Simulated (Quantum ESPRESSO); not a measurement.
# GaN (F-43m): zone-centre phonons, part 2 of 5

Aim: the zone-centre modes of GaN (F-43m).

Quantum ESPRESSO 7.5; DFT PBE, scalar-relativistic, plane waves, PseudoDojo norm-conserving pseudopotentials.

So far. Step 2 (A first look): A gap of 1.8 eV opens on this mesh, so the crystal is taken as an insulator; the start stands at 5.2 GPa. Step 4 (Ground state): The cell stands at 0.038 GPa, close enough for phonons.

**5. Linear response at Γ**

At q = 0 one unit cell holds all displacements; symmetry groups them into irreducible representations that are solved one by one. The response to a field gives ε∞ and the Born charges, which polar modes need.

Contents of ph.in:

```
phonons
&INPUTPH
  prefix = 'x'
  outdir = './tmp'
  fildyn = 'g.dyn'
  tr2_ph = 1.0d-18
  epsil  = .true.
/
0.000000000000 0.000000000000 0.000000000000
```

On the command line:

```bash
$ OMP_NUM_THREADS=1 mpirun -n 4 ph.x -nk 4 -in ph.in > ph.out
```

The log of the run:

```text
[banners, grids, parts of the stress and lines that vanish by symmetry left out]
[banner, memory and clock lines left out]
Program PHONON v.7.5

     ./tmp/x.save/

     IMPORTANT: XC functional enforced from input :
     Exchange-correlation= PBE
                           (   1   4   3   4   0   0   0)
     Any further DFT definition will be discarded
     Please, verify this is what you really want

     G-vector sticks info

     Reading collected, re-writing distributed wavefunctions in ./tmp/

     Number and degeneracy of irreps per q-point
       N         xq(1)         xq(2)         xq(3)   N irreps
       1   0.000000000   0.000000000   0.000000000       2
        3   3

     Calculation of q =    0.0000000   0.0000000   0.0000000

     phonons

     bravais-lattice index     =            2
     lattice parameter (alat)  =       8.5971  a.u.
     unit-cell volume          =     158.8559 (a.u.)^3
     number of atoms/cell      =            2
     number of atomic types    =            2
     kinetic-energy cut-off    =      92.0000  Ry
     charge density cut-off    =     368.0000  Ry
     convergence threshold     =      1.0E-18
     beta                      =       0.7000
     number of iterations used =            4
     Exchange-correlation= PBE
                           (   1   4   3   4   0   0   0)

     celldm(1)=    8.59715  celldm(2)=    0.00000  celldm(3)=    0.00000
     celldm(4)=    0.00000  celldm(5)=    0.00000  celldm(6)=    0.00000

     crystal axes: (cart. coord. in units of alat)
               a(1) = ( -0.5000  0.0000  0.5000 )
               a(2) = (  0.0000  0.5000  0.5000 )
               a(3) = ( -0.5000  0.5000  0.0000 )

     reciprocal axes: (cart. coord. in units 2 pi/alat)
               b(1) = ( -1.0000 -1.0000  1.0000 )
               b(2) = (  1.0000  1.0000  1.0000 )
               b(3) = ( -1.0000  1.0000 -1.0000 )

     Atoms inside the unit cell:

     Cartesian axes

     site n.  atom      mass           positions (alat units)
        1  Ga     69.7230   tau(    1) = (    0.00000    0.00000    0.00000  )
        2  N      14.0070   tau(    2) = (   -0.75000    0.75000    0.75000  )

     Computing dynamical matrix for
                    q = (   0.0000000   0.0000000   0.0000000 )

     25 Sym.Ops. (with q -> -q+G )

     G cutoff =  688.9648  (  18907 G-vectors)     FFT grid: ( 40, 40, 40)
     number of k points=    72
                       cart. coord. in units 2pi/alat
        k(    1) = (   0.0000000   0.0000000   0.0000000), wk =   0.0011574
        k(    2) = (  -0.0833333   0.0833333  -0.0833333), wk =   0.0092593
        k(    3) = (  -0.1666667   0.1666667  -0.1666667), wk =   0.0092593
        [... further k-points left out ...]

     PseudoPot. # 1 for Ga read from file:
     ./pseudo/Ga.upf
     Pseudo is Norm-conserving + core correction, Zval = 13.0
     Using radial grid of 1902 points,  6 beta functions with:
                l(1) =   0
                l(2) =   0
                l(3) =   1
                l(4) =   1
                l(5) =   2
                l(6) =   2

     PseudoPot. # 2 for N  read from file:
     ./pseudo/N.upf
     Pseudo is Norm-conserving + core correction, Zval =  5.0
     Using radial grid of 1058 points,  4 beta functions with:
                l(1) =   0
                l(2) =   0
                l(3) =   1
                l(4) =   1

     Mode symmetry, T_d (-43m)  point group:

     Electric field:
     Dielectric constant
     Born effective charges as d Force / d E

     Atomic displacements:
     There are    2 irreducible representations

     Representation     1      3 modes -  To be done

     Representation     2      3 modes -  To be done

     Alpha used in Ewald sum =   2.8000

     Electric Fields Calculation

      iter #   1   av.it.:   8.1
      thresh= 1.000E-02 alpha_mix =  0.700 |ddv_scf|^2 =  1.723E-08

      iter #   2   av.it.:  16.7
      thresh= 1.313E-05 alpha_mix =  0.700 |ddv_scf|^2 =  1.576E-09

      iter #   3   av.it.:  16.5
      thresh= 3.970E-06 alpha_mix =  0.700 |ddv_scf|^2 =  1.677E-10

      iter #   4   av.it.:  16.3
      thresh= 1.295E-06 alpha_mix =  0.700 |ddv_scf|^2 =  5.247E-12

      iter #   5   av.it.:  15.8
      thresh= 2.291E-07 alpha_mix =  0.700 |ddv_scf|^2 =  1.229E-13

      iter #   6   av.it.:  16.0
      thresh= 3.506E-08 alpha_mix =  0.700 |ddv_scf|^2 =  7.979E-16

      iter #   7   av.it.:  16.0
      thresh= 2.825E-09 alpha_mix =  0.700 |ddv_scf|^2 =  5.685E-17

      iter #   8   av.it.:  15.7
      thresh= 7.540E-10 alpha_mix =  0.700 |ddv_scf|^2 =  7.117E-19

     End of electric fields calculation

          Dielectric constant in cartesian axis

          (       6.178035806      -0.000000000      -0.000000000 )
          (      -0.000000000       6.178035806       0.000000000 )
          (      -0.000000000       0.000000000       6.178035806 )

          Effective charges (d Force / dE) in cartesian axis without acoustic sum rule applied (asr)

           atom    1  Ga    Mean Z*:        2.69743
      Ex  (        2.69743        0.00000        0.00000 )
      Ey  (        0.00000        2.69743       -0.00000 )
      Ez  (        0.00000       -0.00000        2.69743 )
           atom    2  N     Mean Z*:       -2.69886
      Ex  (       -2.69886        0.00000        0.00000 )
      Ey  (        0.00000       -2.69886       -0.00000 )
      Ez  (        0.00000       -0.00000       -2.69886 )

          Effective charges Sum: Mean:       -0.00143
             -0.00143        0.00000        0.00000
              0.00000       -0.00143       -0.00000
              0.00000       -0.00000       -0.00143

          Effective charges (d Force / dE) in cartesian axis with asr applied:
           atom    1  Ga    Mean Z*:        2.69815
      E*x (        2.69815        0.00000        0.00000 )
      E*y (        0.00000        2.69815       -0.00000 )
      E*z (       -0.00000        0.00000        2.69815 )
           atom    2  N     Mean Z*:       -2.69815
      E*x (       -2.69815       -0.00000       -0.00000 )
      E*y (       -0.00000       -2.69815        0.00000 )
      E*z (        0.00000       -0.00000       -2.69815 )

     Representation #   1 modes #   1   2   3

     Self-consistent Calculation

      iter #   1   av.it.:   8.8
      thresh= 1.000E-02 alpha_mix =  0.700 |ddv_scf|^2 =  3.672E-07

      iter #   2   av.it.:  16.0
      thresh= 6.060E-05 alpha_mix =  0.700 |ddv_scf|^2 =  7.108E-09

      iter #   3   av.it.:  16.7
      thresh= 8.431E-06 alpha_mix =  0.700 |ddv_scf|^2 =  2.247E-10

      iter #   4   av.it.:  16.6
      thresh= 1.499E-06 alpha_mix =  0.700 |ddv_scf|^2 =  1.495E-11

      iter #   5   av.it.:  16.4
      thresh= 3.867E-07 alpha_mix =  0.700 |ddv_scf|^2 =  1.190E-13

      iter #   6   av.it.:  16.1
      thresh= 3.450E-08 alpha_mix =  0.700 |ddv_scf|^2 =  7.772E-16

[...]
End of self-consistent calculation

     Convergence has been achieved

     Representation #   2 modes #   4   5   6

     Self-consistent Calculation

[...]
iter #   3   av.it.:  16.8
      thresh= 7.955E-05 alpha_mix =  0.700 |ddv_scf|^2 =  2.857E-09

      iter #   4   av.it.:  16.8
      thresh= 5.346E-06 alpha_mix =  0.700 |ddv_scf|^2 =  2.402E-11

      iter #   5   av.it.:  16.0
      thresh= 4.901E-07 alpha_mix =  0.700 |ddv_scf|^2 =  1.205E-13

      iter #   6   av.it.:  15.9
      thresh= 3.472E-08 alpha_mix =  0.700 |ddv_scf|^2 =  4.470E-15

      iter #   7   av.it.:  16.2
      thresh= 6.685E-09 alpha_mix =  0.700 |ddv_scf|^2 =  8.927E-17

      iter #   8   av.it.:  15.2
      thresh= 9.448E-10 alpha_mix =  0.700 |ddv_scf|^2 =  5.159E-18

      iter #   9   av.it.:  16.1
      thresh= 2.271E-10 alpha_mix =  0.700 |ddv_scf|^2 =  4.306E-20

     End of self-consistent calculation

     Convergence has been achieved

     Number of q in the star =    1
     List of q in the star:
          1   0.000000000   0.000000000   0.000000000

          Dielectric constant in cartesian axis

          (       6.178035806      -0.000000000      -0.000000000 )
          (      -0.000000000       6.178035806       0.000000000 )
          (      -0.000000000       0.000000000       6.178035806 )

          Effective charges (d Force / dE) in cartesian axis without acoustic sum rule applied (asr)

           atom    1  Ga    Mean Z*:        2.69743
      Ex  (        2.69743        0.00000        0.00000 )
      Ey  (        0.00000        2.69743       -0.00000 )
      Ez  (        0.00000       -0.00000        2.69743 )
           atom    2  N     Mean Z*:       -2.69886
      Ex  (       -2.69886        0.00000        0.00000 )
      Ey  (        0.00000       -2.69886       -0.00000 )
      Ez  (        0.00000       -0.00000       -2.69886 )

          Effective charges Sum: Mean:       -0.00143
             -0.00143        0.00000        0.00000
              0.00000       -0.00143       -0.00000
              0.00000       -0.00000       -0.00143

          Effective charges (d Force / dE) in cartesian axis with asr applied:
           atom    1  Ga    Mean Z*:        2.69815
      E*x (        2.69815        0.00000        0.00000 )
      E*y (        0.00000        2.69815       -0.00000 )
      E*z (       -0.00000        0.00000        2.69815 )
           atom    2  N     Mean Z*:       -2.69815
      E*x (       -2.69815       -0.00000       -0.00000 )
      E*y (       -0.00000       -2.69815        0.00000 )
      E*z (        0.00000       -0.00000       -2.69815 )

     Diagonalizing the dynamical matrix

     q = (    0.000000000   0.000000000   0.000000000 )

 **************************************************************************
     freq (    1) =      -0.057926 [THz] =      -1.932196 [cm-1]
     freq (    2) =      -0.057926 [THz] =      -1.932196 [cm-1]
     freq (    3) =      -0.057926 [THz] =      -1.932196 [cm-1]
     freq (    4) =      15.520309 [THz] =     517.701788 [cm-1]
     freq (    5) =      15.520309 [THz] =     517.701788 [cm-1]
     freq (    6) =      15.520309 [THz] =     517.701788 [cm-1]
 **************************************************************************

     Mode symmetry, T_d (-43m)  point group:

     freq (   1-   3) =         -1.9  [cm-1]   --> T_2  G_15 P_4   I+R
     freq (   4-   6) =        517.7  [cm-1]   --> T_2  G_15 P_4   I+R
```

The job ended after 3.5 min (4 MPI ranks of Arm Neoverse V2, shared host).

This step gave:

* miss of the charge sum rule: 0.001430 e
* largest acoustic frequency at the zone centre before the sum rule: -1.93 cm⁻¹
* highest optical zone-centre mode (no LO-TO term): 517.7 cm⁻¹
* lowest optical zone-centre mode: 517.7 cm⁻¹
* mean high-frequency dielectric constant: 6.178
* largest Born charge in size (third of the trace): 2.699 e

Born charge (rows field, columns displacement), before the sum rule (e), principal values of the symmetric part by kind of site:

| atom | atoms with these values | low | middle | high | mean |
| --- | --- | --- | --- | --- | --- |
| Ga1 | 1 | 2.70 | 2.70 | 2.70 | 2.70 |
| N2 | 1 | -2.70 | -2.70 | -2.70 | -2.70 |

In full for Ga1:

```
2.70 0.00 0.00
0.00 2.70 0.00
0.00 0.00 2.70
```

High-frequency dielectric tensor:

```
6.18 0.00 0.00
0.00 6.18 0.00
0.00 0.00 6.18
```

The acoustic modes at Γ come out as far as 1.9 cm⁻¹ from zero, where they should vanish, a small numerical error; the Born charges miss their sum rule by 0.0014 e, which is good.

**6. Modes with the sum rule**

A rigid shift of the crystal must cost nothing, but grids and finite bases break this; the acoustic sum rule is imposed before the matrix is diagonalised again. With Born charges the intensities follow, and the static dielectric tensor.

Contents of dynmat.in:

```
&INPUT
  fildyn = 'g.dyn'
  asr    = 'simple'
  fileig = 'dynmat.eig'
  lperm  = .true.
/
```

On the command line:

```bash
$ dynmat.x -in dynmat.in > dynmat.out
```

The log of the run:

```text
[banner, memory and clock lines left out]
Program DYNMAT v.7.5

     Reading Dynamical Matrix from file g.dyn
     ...Force constants read
     ...epsilon and Z* read
     A direction for q was not specified:TO-LO splitting will be absent

     Polarizability (A^3 units)
     multiply by 0.366836 for Clausius-Mossotti correction
         9.699782   -0.000000   -0.000000
        -0.000000    9.699782    0.000000
        -0.000000    0.000000    9.699782

     IR activities are in (D/A)^2/amu units

# mode   [cm-1]    [THz]      IR
    1     -0.00   -0.0000    0.0000
    2     -0.00   -0.0000    0.0000
    3      0.00    0.0000    0.0000
    4    517.70   15.5203   14.3999
    5    517.70   15.5203   14.3999
    6    517.70   15.5203   14.3999

Electronic dielectric permittivity tensor (relative, adimensional)
         6.178036   -0.000000   -0.000000
        -0.000000    6.178036    0.000000
        -0.000000    0.000000    6.178036

 ... with zone-center polar mode contributions
        11.046005   -0.000000   -0.000000
        -0.000000   11.046005   -0.000000
        -0.000000   -0.000000   11.046005
```

Run time: 0.45 s. Hardware: 1 thread.

Read from the output:

```yaml
mean_static_dielectric_constant: 11.05
```

Unit eigenvectors of the mass-weighted matrix after the sum rule; no LO-TO term. The modes at Γ (shares of kinetic energy by element, %):

| mode | frequency (cm⁻¹) | symmetry | Ga % | N % |
| --- | --- | --- | --- | --- |
| 1 | 0.0 | acoustic | 83 | 17 |
| 2 | 0.0 | acoustic | 83 | 17 |
| 3 | 0.0 | acoustic | 83 | 17 |
| 4 | 517.7 | T2 | 17 | 83 |
| 5 | 517.7 | T2 | 17 | 83 |
| 6 | 517.7 | T2 | 17 | 83 |

Displacements in mode 5 (517.7 cm⁻¹), the largest set to 1:
```
Ga1  0.00  0.00 -0.20
N2   0.00  0.00  1.00
```

Degenerate modes summed, no LO-TO term. Lines of the infrared spectrum (strongest = 100):

| position (cm⁻¹) | lines merged | label | IR intensity, relative |
| --- | --- | --- | --- |
| 518 | 3 | T2 | 100 |

Static dielectric tensor (ions relaxed, fixed cell):

```
11.05  0.00  0.00
 0.00 11.05  0.00
 0.00  0.00 11.05
```

The rule moves no optical mode by more than 0.1 cm⁻¹.

(Part 2 of 5 ends here.)

[Host names and launcher messages were left out of these logs when they were recorded.]

[Logs are printed without paths, hosts, clocks, repeated set-up lines and the standing remarks that a program may print on its own settings, such as how far it seeks lower states.]

[Hosts, paths, dates, database ids (printed as entryN), source tags and the programs' standing remarks are cut or masked in the printed files.]
